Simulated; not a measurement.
# SiC (element-swapped structure): how the settings move a single-point run

How sensitive is a single-point run of SiC (element-swapped structure) to its settings? A reference run comes first, then four runs with altered input.

Program: an electronic-structure code. Level of theory: reference: DFT r2SCAN, plane waves, PAW, scalar-relativistic, no spin polarisation. These are calculated values, not measurements.

## Step 1: The starting structure

Symmetry: Fm-3m, No. 225, cubic system. The conventional cell has a = 4.340 Å, b = 4.340 Å, c = 4.340 Å, α = 90.00°, β = 90.00°, γ = 90.00°. Si (site symmetry m-3m) has 6 C at 2.17 Å as nearest neighbours. Around C (site symmetry m-3m) lie 6 Si at 2.17 Å.

Structure file:

```
CELL_PARAMETERS angstrom
0.00000 2.16993 2.16993
2.16993 0.00000 2.16993
2.16993 2.16993 0.00000
ATOMIC_POSITIONS crystal
Si 0.00000 0.00000 0.00000
C 0.50000 0.50000 0.50000
```

## Step 2: Baseline

Contents of input.yaml:

```yaml
crystal:
  lattice:
    - [0.0, 2.169933, 2.169933]
    - [2.169933, 0.0, 2.169933]
    - [2.169933, 2.169933, 0.0]
  atoms:
    - { symbol: Si, position: [0.0, 0.0, 0.0] }
    - { symbol: C, position: [0.5, 0.5, 0.5] }
  symmetry: { tolerance: 0.0003 }
kpoints:
  mp_grid: { grid: [7, 7, 7], shift: [0, 0, 0] }
magnetization:
  spin_polarized: false
scf:
  occupations: { method: fermi_dirac }
hamiltonian:
  pseudopotentials: { kind: paw }
  xc: r2scan
basis:
  ecutwfc: 500
output:
  forces: true
  stress: true
  eigenvalues: true
  write_density: true
  write_potential: true
  elf: true
  volumetric_format: npy
```

The run is started by

```bash
dft run input.yaml --threads 1 --pin off --max-ram 2560MiB --backend cpu --events-out ev --progress --plain --runs-dir out
```

Output (excerpt; [...] marks lines left out):

```text
Warning: RAYON_NUM_THREADS=1 ignored (pool sized by the plan → 1); use --threads N
[...]
Pseudopotentials: kind: paw
Pseudopotential: Si, paw, valence charge 4, recommended cutoff 500 eV (meta_gga), Si.paw
Pseudopotential: C, paw, valence charge 4, recommended cutoff 500 eV (meta_gga), C.paw
Functional definition: r2SCAN
[...]
Crystal: 2 atoms, lattice volume = 20.435 Å³
Basis set: ecut = 500 eV, 531 PW (Γ), exchange–correlation on 96×96×96 points (64 copies of the dense FFT grid, shifted against one another)
Bands: 8, of which v1, the nominal top of the filled ones, is band 4 counted from 1 (3 counted from 0)
Symmetry: 48 space group operations
Space group: Fm-3m (ITA 225), of the structure as read, at distance tolerance 8.2e-4 Å
k-points: 20 of 343
[...]
SCF iter   1: F=—  HF=-889.078066 eV  |F-HF|=—  |Δ(HF+E_count)|=         —  Δρ=6.85e-3  dr2=8.87e-3  dr2_τ=9.47e-2  ethr=1.77e-3  ⟨swp⟩=5.2  Hψ=1272  notcnv=0
[...]
SCF iter   6: F=-889.130124 eV  HF=-889.130124 eV  |F-HF|=1.32e-9  |Δ(HF+E_count)|=   8.57e-8  Δρ=5.78e-6  dr2=6.43e-9  dr2_τ=3.43e-10  ethr=8.21e-10  ⟨swp⟩=5.5  Hψ=832  notcnv=0
[...]
SCF converged after 6 iterations
Free energy (F): -889.130124 eV
[...]
E sigma→0 (E₀):  -889.123475 eV
Entropy (-TS):   -0.013298 eV (-6.649 meV/atom)
Fermi energy:    10.727526 eV
[...]
--- Forces (eV/Å), atoms counted from 1 ---
  atom   1  Si    -0.00000000     0.00000000    -0.00000000
  atom   2  C      0.00000000    -0.00000000    -0.00000000
[...]
--- Stress (GPa, compression-positive) ---
      -35.935797       0.000000       0.000000
        0.000000     -35.935797       0.000000
        0.000000       0.000000     -35.935797
  P = ⅓ Tr σ = -35.9358 GPa (-359.358 kbar)
--- Band table (eV; the first three rows and the last of 20) ---
  k-point 0: bands = ["-6.2955", "10.7883", "10.7883", "10.7883", "15.3324", "20.1205", "20.1205", "20.1205"]
[...]
```

Run time: 1.4 s. Hardware: 1 thread of Arm Neoverse V1, shared host; peak memory 0.31 GiB.

## Step 3: Changing settings: symmetry.detect false, mp_grid.grid [6, 6, 6], preconditioner resta, tolerance left out

Contents of input.yaml:

```yaml
crystal:
  lattice:
    - [0.0, 2.169933, 2.169933]
    - [2.169933, 0.0, 2.169933]
    - [2.169933, 2.169933, 0.0]
  atoms:
    - { symbol: Si, position: [0.0, 0.0, 0.0] }
    - { symbol: C, position: [0.5, 0.5, 0.5] }
  symmetry: { detect: false }
kpoints:
  mp_grid: { grid: [6, 6, 6], shift: [0, 0, 0] }
magnetization:
  spin_polarized: false
scf:
  occupations: { method: fermi_dirac }
  mixing: { preconditioner: resta }
hamiltonian:
  pseudopotentials: { kind: paw }
  xc: r2scan
basis:
  ecutwfc: 500
output:
  forces: true
  stress: true
  eigenvalues: true
```

The run is started by

```bash
dft run input.yaml --threads 1 --pin off --max-ram 2560MiB --backend cpu --events-out ev --progress --plain --runs-dir out
```

Output (excerpt; [...] marks lines left out):

```text
Warning: RAYON_NUM_THREADS=1 ignored (pool sized by the plan → 1); use --threads N
[...]
[... 4 set-up lines as earlier in the session ...]
[...]
Crystal: 2 atoms, lattice volume = 20.435 Å³
Basis set: ecut = 500 eV, 531 PW (Γ), exchange–correlation on 96×96×96 points (64 copies of the dense FFT grid, shifted against one another)
Bands: 8, of which v1, the nominal top of the filled ones, is band 4 counted from 1 (3 counted from 0)
Symmetry: 1 space group operations
k-points: 112 of 216 (time reversal used)
[...]
SCF iter   1: F=—  HF=-889.041958 eV  |F-HF|=—  |Δ(HF+E_count)|=         —  Δρ=6.07e-3  dr2=5.03e-3  dr2_τ=9.11e-2  ethr=1.77e-3  ⟨swp⟩=5.3  Hψ=7154  notcnv=0
[...]
SCF iter   7: F=-889.095359 eV  HF=-889.095359 eV  |F-HF|=1.34e-10  |Δ(HF+E_count)|=   4.89e-9  Δρ=1.51e-6  dr2=4.46e-10  dr2_τ=1.48e-11  ethr=5.40e-11  ⟨swp⟩=1.0  Hψ=2761  notcnv=0
[...]
SCF converged after 7 iterations
Free energy (F): -889.095359 eV
[...]
E sigma→0 (E₀):  -889.082077 eV
Entropy (-TS):   -0.026564 eV (-13.282 meV/atom)
Fermi energy:    10.718751 eV
[...]
--- Forces (eV/Å), atoms counted from 1 ---
  atom   1  Si     0.00000001     0.00000001    -0.00000001
  atom   2  C     -0.00000002    -0.00000000     0.00000003
[...]
--- Stress (GPa, compression-positive) ---
      -34.539597      -0.000000       0.000000
       -0.000000     -34.539598       0.000000
        0.000000       0.000000     -34.539598
  P = ⅓ Tr σ = -34.5396 GPa (-345.396 kbar)
--- Band table (eV; the first three rows and the last of 112) ---
  k-point 0: bands = ["-6.3011", "10.7719", "10.7719", "10.7719", "15.3201", "20.1246", "20.1246", "20.1246"]
[...]
```

Run time: 6.1 s. Hardware: 1 thread of Arm Neoverse V1, shared host; peak memory 0.35 GiB.

Changing the use of symmetry, k-point mesh and mixing moves the energy by +17.4 meV/atom, and the pressure goes from -35.9 to -34.5 GPa. The energy is not variational in the mesh, so the sign tells nothing. Of the settings changed, the mesh is the one that moves energies this far. The variant is not converged in its settings.

## Step 4: Changing settings: occupations.width 0.01, dr2_threshold 1.0e-11

Changes to input.yaml since step 2:

```diff
@@ -14,3 +14,4 @@
 scf:
-  occupations: { method: fermi_dirac }
+  occupations: { method: fermi_dirac, width: 0.01 }
+  convergence: { dr2_threshold: 1.0e-11 }
 hamiltonian:
```

The run is started by

```bash
dft run input.yaml --threads 1 --pin off --max-ram 2560MiB --backend cpu --events-out ev --progress --plain --runs-dir out
```

Output (excerpt; [...] marks lines left out):

```text
Warning: RAYON_NUM_THREADS=1 ignored (pool sized by the plan → 1); use --threads N
[...]
[... 4 set-up lines as earlier in the session ...]
[...]
Crystal: 2 atoms, lattice volume = 20.435 Å³
Basis set: ecut = 500 eV, 531 PW (Γ), exchange–correlation on 96×96×96 points (64 copies of the dense FFT grid, shifted against one another)
Bands: 8, of which v1, the nominal top of the filled ones, is band 4 counted from 1 (3 counted from 0)
[... 2 set-up lines as earlier in the session ...]
k-points: 20 of 343
[...]
SCF iter   1: F=—  HF=-889.071646 eV  |F-HF|=—  |Δ(HF+E_count)|=         —  Δρ=6.90e-3  dr2=9.03e-3  dr2_τ=9.48e-2  ethr=1.77e-3  ⟨swp⟩=6.1  Hψ=1318  notcnv=0
[...]
SCF iter   8: F=-889.123560 eV  HF=-889.123560 eV  |F-HF|=1.14e-13  |Δ(HF+E_count)|=  1.67e-11  Δρ=1.70e-7  dr2=6.80e-12  dr2_τ=2.00e-13  ethr=1.00e-12  ⟨swp⟩=5.5  Hψ=576  notcnv=0
[...]
SCF converged after 8 iterations
Free energy (F): -889.123560 eV
[...]
E sigma→0 (E₀):  -889.123335 eV
Entropy (-TS):   -0.000450 eV (-0.225 meV/atom)
Fermi energy:    10.626859 eV
[...]
--- Forces (eV/Å), atoms counted from 1 ---
  atom   1  Si    -0.00000000     0.00000000    -0.00000000
  atom   2  C      0.00000000    -0.00000000    -0.00000000
[...]
--- Stress (GPa, compression-positive) ---
      -36.075205      -0.000000      -0.000000
        0.000000     -36.075205      -0.000000
       -0.000000       0.000000     -36.075205
  P = ⅓ Tr σ = -36.0752 GPa (-360.752 kbar)
--- Band table (eV; the first three rows and the last of 20) ---
  k-point 0: bands = ["-6.2956", "10.7887", "10.7887", "10.7887", "15.3326", "20.1199", "20.1199", "20.1199"]
[...]
```

It took 1.4 s on 1 thread of Arm Neoverse V1, shared host; peak memory 0.31 GiB.

Changing the smearing and convergence setting hardly moves the energy: +0.1 meV/atom. Cost: 8 SCF cycles against 6.

## Step 5: Variant: symmetry.detect false, tolerance left out

Changes to input.yaml since step 2:

```diff
@@ -8,3 +8,3 @@
     - { symbol: C, position: [0.5, 0.5, 0.5] }
-  symmetry: { tolerance: 0.0003 }
+  symmetry: { detect: false }
 kpoints:
@@ -24,5 +24 @@
   eigenvalues: true
-  write_density: true
-  write_potential: true
-  elf: true
-  volumetric_format: npy
```

The run is started by

```bash
dft run input.yaml --threads 1 --pin off --max-ram 2560MiB --backend cpu --events-out ev --progress --plain --runs-dir out
```

Output (excerpt; [...] marks lines left out):

```text
Warning: RAYON_NUM_THREADS=1 ignored (pool sized by the plan → 1); use --threads N
[...]
[... 4 set-up lines as earlier in the session ...]
[...]
Crystal: 2 atoms, lattice volume = 20.435 Å³
Basis set: ecut = 500 eV, 531 PW (Γ), exchange–correlation on 96×96×96 points (64 copies of the dense FFT grid, shifted against one another)
Bands: 8, of which v1, the nominal top of the filled ones, is band 4 counted from 1 (3 counted from 0)
[... 1 set-up line as earlier in the session ...]
k-points: 172 of 343 (time reversal used)
[...]
SCF iter   1: F=—  HF=-889.078085 eV  |F-HF|=—  |Δ(HF+E_count)|=         —  Δρ=6.85e-3  dr2=8.87e-3  dr2_τ=9.47e-2  ethr=1.77e-3  ⟨swp⟩=5.3  Hψ=11063  notcnv=0
[...]
SCF iter   6: F=-889.130124 eV  HF=-889.130124 eV  |F-HF|=1.38e-9  |Δ(HF+E_count)|=   8.43e-8  Δρ=5.83e-6  dr2=6.56e-9  dr2_τ=3.43e-10  ethr=8.41e-10  ⟨swp⟩=2.2  Hψ=4890  notcnv=0
[...]
SCF converged after 6 iterations
Free energy (F): -889.130124 eV
[...]
E sigma→0 (E₀):  -889.123475 eV
Entropy (-TS):   -0.013298 eV (-6.649 meV/atom)
Fermi energy:    10.727525 eV
[...]
--- Forces (eV/Å), atoms counted from 1 ---
  atom   1  Si     0.00000000     0.00000000     0.00000000
  atom   2  C     -0.00000001    -0.00000003    -0.00000002
[...]
--- Stress (GPa, compression-positive) ---
      -35.935801      -0.000000      -0.000000
       -0.000000     -35.935802      -0.000000
       -0.000000      -0.000000     -35.935803
  P = ⅓ Tr σ = -35.9358 GPa (-359.358 kbar)
--- Band table (eV; the first three rows and the last of 172) ---
  k-point 0: bands = ["-6.2955", "10.7883", "10.7883", "10.7883", "15.3324", "20.1205", "20.1205", "20.1205"]
[...]
```

Run time: 7.3 s. Hardware: 1 thread of Arm Neoverse V1, shared host; peak memory 0.38 GiB.

Energy and cycle count are those of the reference, so the change (use of symmetry) left the result and the number of cycles as they were.

## Step 6: Changing settings: preconditioner kerker_dos, xc pbe

Changes to input.yaml since step 2:

```diff
@@ -15,5 +15,6 @@
   occupations: { method: fermi_dirac }
+  mixing: { preconditioner: kerker_dos }
 hamiltonian:
   pseudopotentials: { kind: paw }
-  xc: r2scan
+  xc: pbe
 basis:
```

The run is started by

```bash
dft run input.yaml --threads 1 --pin off --max-ram 2560MiB --backend cpu --events-out ev --progress --plain --runs-dir out
```

Output (excerpt; [...] marks lines left out):

```text
Warning: RAYON_NUM_THREADS=1 ignored (pool sized by the plan → 1); use --threads N
[...]
[... 1 set-up line as earlier in the session ...]
Pseudopotential: Si, paw, valence charge 4, recommended cutoff 420 eV (normal), Si.paw
Pseudopotential: C, paw, valence charge 4, recommended cutoff 420 eV (normal), C.paw
Functional definition: PBE
[...]
Crystal: 2 atoms, lattice volume = 20.435 Å³
Basis set: ecut = 500 eV, 531 PW (Γ), exchange–correlation on 48×48×48 points (8 copies of the dense FFT grid, shifted against one another)
Bands: 8, of which v1, the nominal top of the filled ones, is band 4 counted from 1 (3 counted from 0)
[... 2 set-up lines as earlier in the session ...]
k-points: 20 of 343
[...]
SCF iter   1: F=—  HF=-885.252294 eV  |F-HF|=—  |Δ(HF+E_count)|=         —  Δρ=2.29e-3  dr2=1.09e-3  ethr=1.77e-3  ⟨swp⟩=5.2  Hψ=1245  notcnv=0
[...]
SCF iter   6: F=-885.252195 eV  HF=-885.252195 eV  |F-HF|=5.91e-12  |Δ(HF+E_count)|=   1.11e-9  Δρ=4.32e-7  dr2=2.39e-11  ethr=4.17e-11  ⟨swp⟩=4.3  Hψ=736  notcnv=0
[...]
SCF converged after 6 iterations
Free energy (F): -885.252195 eV
[...]
E sigma→0 (E₀):  -885.243374 eV
Entropy (-TS):   -0.017642 eV (-8.821 meV/atom)
Fermi energy:    10.723427 eV
[...]
--- Forces (eV/Å), atoms counted from 1 ---
  atom   1  Si    -0.00000000    -0.00000000    -0.00000000
  atom   2  C      0.00000000     0.00000000     0.00000000
[...]
--- Stress (GPa, compression-positive) ---
      -31.916305       0.000000       0.000000
        0.000000     -31.916305      -0.000000
        0.000000       0.000000     -31.916305
  P = ⅓ Tr σ = -31.9163 GPa (-319.163 kbar)
--- Band table (eV; the first three rows and the last of 20) ---
  k-point 0: bands = ["-5.3908", "10.7941", "10.7941", "10.7941", "14.9010", "19.6411", "19.6411", "19.6411"]
[...]
```

Wall time 0.65 s (1 thread of Arm Neoverse V1, shared host); peak memory 0.25 GiB.

Total energies don't compare across a change of functional; the pressure goes from -35.9 to -31.9 GPa. At this fixed cell a higher pressure means that this functional prefers a larger volume than the reference. Cost: 0.65 s against 1.4 s.

## Step 7: Side by side

| run | ending | energy change | pressure (GPa) | gap (eV) | force (eV/Å) | cycles | time |
| --- | --- | --- | --- | --- | --- | --- | --- |
| reference | converged | 0 | -35.9 | 0.00 | 0.00 | 6 | 1.4 s |
| 1: symmetry.detect false, mp_grid.grid [6, 6, 6], preconditioner resta, tolerance left out | converged | +17.4 meV/atom | -34.5 | 0.00 | 0.00 | 7 | 6.1 s |
| 2: occupations.width 0.01, dr2_threshold 1.0e-11 | converged | +0.1 meV/atom (σ→0) | -36.1 | 0.00 | 0.00 | 8 | 1.4 s |
| 3: symmetry.detect false, tolerance left out | converged | 0.0 meV/atom | -35.9 | 0.00 | 0.00 | 6 | 7.3 s |
| 4: preconditioner kerker_dos, xc pbe | converged | not comparable | -31.9 | 0.00 | 0.00 | 6 | 0.65 s |

Times don't compare one to one where runs were asked for different outputs or read a saved state (see the inputs); cycles may leave out searches for a lower state.

Residual by cycle in the longest SCF loop of each run; runs are numbered as in the table. The quantity is the density residual dr2, in eV.

| cycle | reference | run 1 | run 2 | run 3 | run 4 |
| --- | --- | --- | --- | --- | --- |
| 1 | 0.00887 | 0.00503 | 0.00903 | 0.00887 | 0.00109 |
| 2 | 0.00175 | 0.0034 | 0.00176 | 0.00175 | 1.1e-4 |
| 3 | 2.2e-5 | 0.00375 | 2.5e-5 | 2.2e-5 | 2.4e-5 |
| 4 | 2.6e-6 | 5.4e-4 | 2.7e-6 | 2.5e-6 | 1.3e-7 |
| 5 | 6.6e-8 | 3.6e-6 | 5.1e-8 | 6.7e-8 | 3.3e-9 |
| 6 | 6.4e-9 | 4.3e-9 | 4.7e-9 | 6.6e-9 | 2.4e-11 |
| 7 | - | 4.5e-10 | 9.3e-11 | - | - |
| 8 | - | - | 6.8e-12 | - | - |

**Reading.** The structure is not at rest: the sound run finds -36 GPa, so these are no properties of the relaxed crystal. 

The reference has limits of its own: its mesh is coarse for a cell with so small a gap or none; the structure is made up and not relaxed.
